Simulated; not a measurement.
GeSe, 2 atoms in the cell. The typed cell holds 2 atoms: a = 4.488 Å, b = 4.488 Å, c = 4.488 Å, α = 60.00°, β = 60.00°, γ = 60.00°. The cell was built by a generator and needn't be a form met in nature. The cell isn't the ideal one: atoms moved at random, drawn with an rms of 0.05 Å.

| Item | Value |
| --- | --- |
| Program | unnamed code |
| Task | single point |
| Functional | PBE |
| Potentials or basis | built-in PAW |
| Cutoff | 420 eV (not typed: the program's choice for these potentials) |
| k mesh | 7 × 7 × 7 |
| Occupations | fermi-dirac, width 0.05 eV |
| Spin | no spin polarisation |

Potentials or basis: built-in PAW.

The run is started by

```bash
$ dft run input.yaml --threads 2 --pin off --max-ram 5632MiB --backend cpu --events-out ev --progress --plain --runs-dir out
```

Hardware: 2 threads of Intel(R) Xeon(R) Processor @ 2.50GHz (Skylake/Cascade Lake), on a shared host.

How long does it take, and how much memory?

Wall time 14 s on 2 threads of Intel(R) Xeon(R) Processor @ 2.50GHz (Skylake/Cascade Lake), with other jobs on the host, peak memory 0.53 GiB. Counts: scf iterations 6, plane waves 1243, k points 172, bands 19.
